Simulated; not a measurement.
## Two states of Mn3RhSeN

```
CELL_PARAMETERS angstrom
4.40387 -0.08130 -0.19128
-0.08130 4.64122 0.02912
-0.19128 0.02912 4.48557
ATOMIC_POSITIONS crystal
Rh 0.00551 0.99554 0.07326
Mn 0.00082 0.52528 0.51919
Mn 0.52352 0.03384 0.51568
Mn 0.48420 0.53059 0.01431
N 0.48985 0.51164 0.48438
Se 0.97109 0.95126 0.53325
```

Method: PBE; PAW, plane waves to 420 eV, 4×4×4 (shifted by 0.5, 0, 0.5 steps) mesh, fermi-dirac occupations (width 0.1 eV), atoms fixed. The cell carries a charge of +1 e on a uniform background.

State A: Mn2 up, Mn3 up, Mn4 down (collinear spin). State B: Mn2 up, Mn3 down, Mn4 down (collinear spin).

Task: Which state is lower, and how do they differ?

Result: State A is lower by 24.2 meV an atom at zero smearing; in free energy at this smearing B lies +24.8 meV an atom from A.

```tsv
state	free energy (meV/atom)	largest moment in a small sphere (μB)	net moment (μB/cell)	gap on mesh (eV)	pressure (GPa)	largest force (eV/Å)
A	0.0	3.70	2.25	metal	n/a	8.64
B	24.8	3.70	4.32	metal	n/a	8.61
```

Origin: a cell with a point defect, so it need not be a known compound. Caveats: semilocal functionals often miss the gap of such magnets; the k mesh is coarse if the cell is a metal; atoms or cell far from equilibrium; charged cell with a uniform background.

Timing: of two timed runs behind this (inputs of 6 atoms), the shorter took 94 s of wall time and the longer 98 s, on one thread (processor not recorded). The program was a development build.
